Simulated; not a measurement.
input.yaml

```yaml
crystal:
  lattice:
    - [0.0, 2.427795171, 2.427795171]
    - [2.427795171, 0.0, 2.427795171]
    - [2.427795171, 2.427795171, 0.0]
  atoms:
    - { symbol: Cr, position: [0.0, 0.0, 0.0], spin: 2.345 }
    - { symbol: Cr, position: [0.5, 0.5, 0.5], spin: -2.345 }
hamiltonian:
  xc: rpbe
  pseudopotentials:
    kind: paw
    paw:
      Cr: "pseudopotentials/Cr.paw"
basis:
  ecutwfc: 420
  fft_grid_basis: typed
kpoints:
  mp_grid: { grid: [12, 12, 12], shift: [0, 0, 0] }
magnetization:
  spin_polarized: true
scf:
  occupations: { method: fermi_dirac, width: 0.05 }
  lower_state_search: "off"
output:
  stress: true
```

Output

```
Engine: dft, aarch64-unknown-linux-gnu
Pseudopotentials: kind: paw
Pseudopotential: Cr, paw, valence charge 14, recommended cutoff 420 eV (normal) 
Functional definition: RPBE
  parameter kappa = 0.804
  parameter beta = 0.06672455060314922
  exchange = rpbe_x(kappa = kappa, mu = beta*pi^2/3)
  correlation = pbe_c(beta = beta)
Crystal: 2 atoms, lattice volume = 28.620 Å³
Basis set: ecut = 420 eV, 537 PW (Γ)
Bands: 21, of which v1, the nominal top of the filled ones, is band 14 counted from 1 (13 counted from 0)
Symmetry: 48 space group operations
Space group: Fm-3m (ITA 225), of the structure as read, at distance tolerance 3.1e-5 Å
Magnetic group: BNS 225.121 (UNI 1623), of the structure as read, at distance tolerance 3.1e-5 Å
k-points: 72 of 1728
Non-local potential: Cr, projectors of the file, l = 0: 3, l = 1: 2, l = 2: 3, l = 3: 1
PAW form: soft (Blöchl's): semilocal exchange-correlation on the pseudo side does not see the compensation charge
PAW frozen core: Cr, regenerated for the run's functional, and the local potential with it (the file was generated under x = pbe(κ = 0.804, μ = 0.2195149727645171), c = pbe(β = 0.06672455060314922))
PAW one-centre angular grid: Cr, 590 points (default); XC on 64 Gauss nodes
Initial density: superposition of atomic densities (chi_scale 0.1, normalization cell)
Starting moments: Σ|m| = 4.69 μB on 2 of 2 sites
Starting magnetic order: antiferromagnet; a translation exchanges its spin sublattices: spin-degenerate at every k-point
Initial wavefunctions: pseudopotential atomic-orbital guess
Functional: x = rpbe, c = pbe(β = 0.06672455060314922)
SCF iter   1: F=—  HF=-6763.967722 eV  |F-HF|=—  |Δ(HF+E_count)|=         —  Δρ=1.12e-1 (↑1.12e-1 ↓1.12e-1)  dr2=7.02e0  dr2_m=1.49e0  M=0.000 μB ∫|m|=3.226 μB  β_m=0.30  ethr=3.10e-3  ⟨swp⟩=3.2  Hψ=5497  notcnv=0
spin=Collinear: Kerker preconditioning applied to the charge; magnetization (m = ρ↑ − ρ↓) channel mixes plain (no charge-response kernel on spin).
SCF iter   2: F=—  HF=-6762.759543 eV  |F-HF|=—  |Δ(HF+E_count)|=    1.21e0  Δρ=5.58e-2 (↑5.58e-2 ↓5.58e-2)  dr2=1.75e0  dr2_m=4.01e-1  M=0.000 μB ∫|m|=3.515 μB  β_m=0.30  ethr=3.10e-3  ⟨swp⟩=2.0  Hψ=3146  notcnv=0  defer=98
SCF iter   3: F=—  HF=-6762.447228 eV  |F-HF|=—  |Δ(HF+E_count)|=   3.12e-1  Δρ=1.86e-2 (↑1.86e-2 ↓1.86e-2)  dr2=9.04e-2  dr2_m=4.29e-2  M=0.000 μB ∫|m|=3.864 μB  β_m=1.00  ethr=3.10e-3  ⟨swp⟩=3.0  Hψ=2807  notcnv=0  defer=99
SCF iter   4: F=—  HF=-6762.512367 eV  |F-HF|=—  |Δ(HF+E_count)|=   6.51e-2  Δρ=4.60e-3 (↑4.60e-3 ↓4.60e-3)  dr2=1.07e-2  dr2_m=2.76e-3  M=0.000 μB ∫|m|=3.988 μB  β_m=1.00  ethr=3.23e-4  ⟨swp⟩=2.3  Hψ=3305  notcnv=0  defer=101
SCF iter   5: F=—  HF=-6762.503047 eV  |F-HF|=—  |Δ(HF+E_count)|=   9.32e-3  Δρ=6.52e-3 (↑6.52e-3 ↓6.52e-3)  dr2=5.57e-3  dr2_m=9.03e-3  M=0.000 μB ∫|m|=4.124 μB  β_m=1.00  ethr=3.80e-5  ⟨swp⟩=2.0  Hψ=2750  notcnv=0  defer=101
SCF iter   6: F=—  HF=-6762.495265 eV  |F-HF|=—  |Δ(HF+E_count)|=   7.78e-3  Δρ=1.81e-3 (↑1.81e-3 ↓1.81e-3)  dr2=1.75e-3  dr2_m=4.20e-4  M=0.000 μB ∫|m|=4.161 μB  β_m=1.00  ethr=1.99e-5  ⟨swp⟩=2.0  Hψ=2042  notcnv=0  defer=101
SCF iter   7: F=—  HF=-6762.497331 eV  |F-HF|=—  |Δ(HF+E_count)|=   2.07e-3  Δρ=1.91e-3 (↑1.91e-3 ↓1.91e-3)  dr2=2.97e-4  dr2_m=8.49e-4  M=0.000 μB ∫|m|=4.202 μB  β_m=1.00  ethr=6.25e-6  ⟨swp⟩=2.0  Hψ=2150  notcnv=0  defer=101
SCF iter   8: F=—  HF=-6762.499551 eV  |F-HF|=—  |Δ(HF+E_count)|=   2.22e-3  Δρ=1.52e-3 (↑1.52e-3 ↓1.52e-3)  dr2=7.26e-5  dr2_m=5.80e-4  M=0.000 μB ∫|m|=4.236 μB  β_m=1.00  ethr=1.06e-6  ⟨swp⟩=2.0  Hψ=2765  notcnv=0  defer=101
SCF iter   9: F=—  HF=-6762.500944 eV  |F-HF|=—  |Δ(HF+E_count)|=   1.39e-3  Δρ=1.02e-3 (↑1.02e-3 ↓1.02e-3)  dr2=1.34e-5  dr2_m=2.67e-4  M=0.000 μB ∫|m|=4.260 μB  β_m=0.30  ethr=2.59e-7  ⟨swp⟩=2.5  Hψ=2356  notcnv=0  defer=101
Mixer restart at iter 9: flushing history
spin-set hold released at iteration 9 (site moments contracting): the magnetisation degrees of freedom join the quasi-Newton model from the next iteration; the mixer history was flushed
SCF iter  10: F=—  HF=-6762.502628 eV  |F-HF|=—  |Δ(HF+E_count)|=   1.68e-3  Δρ=1.33e-3 (↑1.33e-3 ↓1.33e-3)  dr2=1.59e-5  dr2_m=4.54e-4  M=0.000 μB ∫|m|=4.274 μB  β_m=0.48  ethr=4.78e-8  ⟨swp⟩=2.0  Hψ=2442  notcnv=0  defer=101
SCF iter  11: F=—  HF=-6762.504861 eV  |F-HF|=—  |Δ(HF+E_count)|=   2.23e-3  Δρ=1.78e-3 (↑1.78e-3 ↓1.78e-3)  dr2=8.00e-5  dr2_m=8.06e-4  M=0.000 μB ∫|m|=4.332 μB  β_m=0.41  ethr=4.78e-8  ⟨swp⟩=2.6  Hψ=2552  notcnv=0  defer=101
SCF iter  12: F=—  HF=-6762.505518 eV  |F-HF|=—  |Δ(HF+E_count)|=   6.57e-4  Δρ=7.12e-4 (↑7.12e-4 ↓7.12e-4)  dr2=6.47e-5  dr2_m=1.05e-4  M=0.000 μB ∫|m|=4.392 μB  β_m=0.61  ethr=4.78e-8  ⟨swp⟩=3.0  Hψ=3082  notcnv=0  defer=101
SCF iter  13: F=—  HF=-6762.505699 eV  |F-HF|=—  |Δ(HF+E_count)|=   1.81e-4  Δρ=2.39e-4 (↑2.39e-4 ↓2.39e-4)  dr2=3.76e-6  dr2_m=1.39e-5  M=0.000 μB ∫|m|=4.450 μB  β_m=0.70  ethr=4.78e-8  ⟨swp⟩=2.6  Hψ=2462  notcnv=0  defer=101
SCF iter  14: F=—  HF=-6762.505715 eV  |F-HF|=—  |Δ(HF+E_count)|=   1.60e-5  Δρ=6.63e-5 (↑6.63e-5 ↓6.63e-5)  dr2=1.01e-6  dr2_m=7.58e-7  M=0.000 μB ∫|m|=4.462 μB  β_m=0.85  ethr=1.34e-8  ⟨swp⟩=2.2  Hψ=2486  notcnv=0  defer=101
iter 15 did not close the SCF: its close was put off for a magnetic moment that had not settled (scf_convergence_deferred on its scf_iter line)
SCF iter  15: F=-6762.505718 eV  HF=-6762.505718 eV  |F-HF|=3.64e-8  |Δ(HF+E_count)|=   2.50e-6  Δρ=1.22e-5 (↑1.22e-5 ↓1.22e-5)  dr2=1.85e-8  dr2_m=3.55e-8  M=0.000 μB ∫|m|=4.464 μB  β_m=0.93  ethr=3.57e-10  ⟨swp⟩=2.1  Hψ=5200  notcnv=0
SCF iter  16: F=-6762.505718 eV  HF=-6762.505718 eV  |F-HF|=7.57e-10  |Δ(HF+E_count)|=   8.95e-8  Δρ=3.89e-6 (↑3.89e-6 ↓3.89e-6)  dr2=5.50e-9  dr2_m=1.57e-9  M=0.000 μB ∫|m|=4.465 μB  ethr=6.62e-11  ⟨swp⟩=1.8  Hψ=4374  notcnv=0
SCF 1 converged in 16 iterations: F = -6762.505718 eV  dr2 = 5.50e-9
SCF converged after 16 iterations
Magnetization: 0.0000 μB (14.0000 up, 14.0000 down)
Absolute magnetization: 4.4648 μB (∫|ρ↑−ρ↓|, with the PAW one-centre terms)
Spin contamination: 1.6452 ħ² per cell (⟨S²⟩ above its minimum at these occupations)
Per-site moments (μB) at R_I (Å): [(2.068113808884278, 1.0014655080375001), (-2.068113808884278, 1.0014655080375001)]
Free energy (F): -6762.505718 eV
Harris-Foulkes:  -6762.505718 eV  (|F-HF|=7.57e-10)
Internal energy: -6762.485912 eV  (E = F + TS)
E sigma→0 (E₀):  -6762.495815 eV
Entropy (-TS):   -0.019805 eV (-9.903 meV/atom)
Fermi energy:    15.171229 eV
--- Per-component energies (eV) ---
  E_band       = -391.018917
  E_kinetic    = 686.726345
  E_local      = -2863.798886  (includes V_loc(G=0)·N_el)
  E_nonlocal   = 164.542575
  E_hartree    = 1232.332406
  E_xc         = -277.577741
  E_vxc        = -353.208273  (∫ρ·V_xc dr)
  E_paw        = -2406.229836  (= ΣΔE_a)
  E_vpaw       = -489.942139  (= ΣTr[D̂ρ^β])
  E_aug_tail   = 0.000866  (compensation charges beyond the density's cutoff)
  E_ewald      = -3298.380089
  E_core_change = -0.101553  (= ΣΔE_core)
  E_smearing   = -0.019805  (= −TS)
  E_closure    = 0.000000  (closes the sum)
  Σ components = -6762.505718   (vs F -6762.505718, Δ=0.00e0)
--- Stress (GPa, compression-positive) ---
        1.353745       0.000000       0.000000
       -0.000000       1.353745       0.000000
        0.000000       0.000000       1.353745
  P = ⅓ Tr σ = 1.3537 GPa (13.537 kbar)
```

Cost: the RPBE equation of state behind this (2 atoms in its input) needed 1.9 s on 2 threads (processor not recorded). The program was a development build.
